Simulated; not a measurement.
Structure optimisation: nickel, beta-Sn type

Method: DFT, LDA (PW92), plane waves (420 eV) with PAW, scalar-relativistic. (PAW data from PBE, frozen cores regenerated.)

k-point mesh 15×15×10, Fermi-Dirac smearing 0.05 eV, starting moments 0.80, -0.80 μB. Cell and atoms relax.

Starting structure:

```yaml
crystal:
  lattice:
    - [-2.1910720922, 2.1910720922, 1.1963253623]
    - [2.1910720922, -2.1910720922, 1.1963253623]
    - [2.1910720922, 2.1910720922, -1.1963253623]
  atoms:
    - { symbol: Ni, position: [0.0, 0.0, 0.0], spin: 0.8 }
    - { symbol: Ni, position: [0.75, 0.25, 0.5], spin: -0.8 }
hamiltonian:
  xc: lda
  pseudopotentials:
    kind: paw
    paw:
      Ni: "pseudopotentials/Ni.paw"
basis:
  ecutwfc: 420
  fft_grid_basis: typed
kpoints:
  mp_grid: { grid: [15, 15, 10], shift: [0, 0, 0] }
magnetization:
  spin_polarized: true
scf:
  occupations: { method: fermi_dirac, width: 0.05 }
relax:
  max_steps: 60
  f_tol: 0.01
  cell: {}
```

Problem. What cell does the relaxation end in?

Solution. Fddd (spin ignored) with a = 2.380 Å, b = 4.219 Å, c = 8.105 Å; 10.18 Å³ per atom against 11.49 at the start (-11.4 %).

The cell has left the beta-Sn structure type; it ends in Fddd.

Problem. How much energy does the relaxation gain?

Solution. 442.4 meV per atom.

Path of the relaxation (the plane waves are chosen anew near the end, which can shift the energy a little):

```json
{"step": "0", "E − E(final) (meV/atom)": "442.36", "V (Å³/atom)": "11.487", "P (GPa)": "-9.96", "max force (eV/Å)": "0.001"}
{"step": "1", "E − E(final) (meV/atom)": "427.05", "V (Å³/atom)": "11.172", "P (GPa)": "-5.04", "max force (eV/Å)": "0.001"}
{"step": "2", "E − E(final) (meV/atom)": "422.33", "V (Å³/atom)": "10.866", "P (GPa)": "0.62", "max force (eV/Å)": "0.000"}
{"step": "3", "E − E(final) (meV/atom)": "422.29", "V (Å³/atom)": "10.898", "P (GPa)": "-0.03", "max force (eV/Å)": "0.001"}
{"step": "4", "E − E(final) (meV/atom)": "422.06", "V (Å³/atom)": "10.901", "P (GPa)": "-0.09", "max force (eV/Å)": "0.003"}
{"step": "5", "E − E(final) (meV/atom)": "404.86", "V (Å³/atom)": "10.903", "P (GPa)": "-1.10", "max force (eV/Å)": "0.004"}
{"step": "6", "E − E(final) (meV/atom)": "356.27", "V (Å³/atom)": "10.835", "P (GPa)": "-2.45", "max force (eV/Å)": "0.011"}
{"step": "7", "E − E(final) (meV/atom)": "281.15", "V (Å³/atom)": "10.697", "P (GPa)": "-4.04", "max force (eV/Å)": "0.007"}
{"step": "8", "E − E(final) (meV/atom)": "182.01", "V (Å³/atom)": "10.461", "P (GPa)": "-3.29", "max force (eV/Å)": "0.005"}
{"step": "9", "E − E(final) (meV/atom)": "111.26", "V (Å³/atom)": "10.193", "P (GPa)": "-3.55", "max force (eV/Å)": "0.037"}
{"step": "10", "E − E(final) (meV/atom)": "89.63", "V (Å³/atom)": "9.950", "P (GPa)": "-0.89", "max force (eV/Å)": "0.006"}
{"step": "11", "E − E(final) (meV/atom)": "89.39", "V (Å³/atom)": "9.924", "P (GPa)": "-0.19", "max force (eV/Å)": "0.001"}
{"step": "12", "E − E(final) (meV/atom)": "89.33", "V (Å³/atom)": "9.911", "P (GPa)": "0.09", "max force (eV/Å)": "0.001"}
{"step": "13", "E − E(final) (meV/atom)": "89.33", "V (Å³/atom)": "9.914", "P (GPa)": "0.00", "max force (eV/Å)": "0.000"}
{"step": "14", "E − E(final) (meV/atom)": "31.95", "V (Å³/atom)": "9.914", "P (GPa)": "7.75", "max force (eV/Å)": "0.000"}
{"step": "15", "E − E(final) (meV/atom)": "11.26", "V (Å³/atom)": "10.100", "P (GPa)": "2.35", "max force (eV/Å)": "0.440"}
{"step": "16", "E − E(final) (meV/atom)": "0.46", "V (Å³/atom)": "10.177", "P (GPa)": "-0.10", "max force (eV/Å)": "0.001"}
{"step": "17", "E − E(final) (meV/atom)": "0.40", "V (Å³/atom)": "10.173", "P (GPa)": "-0.02", "max force (eV/Å)": "0.000"}
{"step": "18", "E − E(final) (meV/atom)": "0.00", "V (Å³/atom)": "10.173", "P (GPa)": "0.06", "max force (eV/Å)": "0.000"}
{"step": "19", "E − E(final) (meV/atom)": "0.00", "V (Å³/atom)": "10.175", "P (GPa)": "0.00", "max force (eV/Å)": "0.000"}
{"step": "20", "E − E(final) (meV/atom)": "0.00", "V (Å³/atom)": "10.175", "P (GPa)": "0.00", "max force (eV/Å)": "0.000"}
```

The k-point mesh keeps fewer symmetry operations than the starting structure has, so the cell can leave it.

Problem. Which magnetic state does it end in?

Solution. ferromagnetic, net 0.59 μB per atom; moments 0.62 ×2 μB.

Cost: the run behind this (2 atoms in its input) took 18 min on 2 threads (processor not recorded). The program was a development build.
